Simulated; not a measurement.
Method: DFT PBE, scalar-relativistic, plane waves, PAW. Settings: cutoff 420 eV, Γ-centred meshes spaced at most about 0.3 Å⁻¹, and about 0.25 Å⁻¹ or finer for metals (2π included), Gaussian smearing. No spin polarisation.

Energies over the elements count from the elements' standard structures at the same level, with no fitted energy shifts. The references include crystalline Hg.

These are static total energies at zero pressure. Spin–orbit coupling, which can matter for Hg and W, is left out.

Other known phases may be missing.

Formation energies in the Hg–W system:

```tsv
phase	lowest cell reached from	ΔE_f (eV/atom)
Hg	the element	-0.019
W	the element	0.000
Hg3W	Li3N type (P6/mmm)	0.935
Hg2W	CaCl2 type (Pnnm), changed on relaxing	0.951
HgW	caesium chloride type (Pm-3m)	1.186
HgW2	cadmium chloride type (R-3m)	0.634
HgW3	Cu3Au (L1_2) type (Pm-3m)	0.609
```

The lowest database cell of Hg (-0.019) lies slightly below the reference, hence the non-zero entry.

Question: Which phases lie on the convex hull?

Answer: Only the elements.

Question: Into what does HgW decompose, and with what gain?

Answer: Into 50.0 % Hg + 50.0 % W by atoms, gaining 1.19 eV/atom.

Question: Into what does HgW3 decompose, and with what gain?

Answer: Into 25.0 % Hg + 75.0 % W by atoms, gaining 0.61 eV/atom.

Some structure types and database cells were kept out of the candidates from the start, so a known form may be missing.
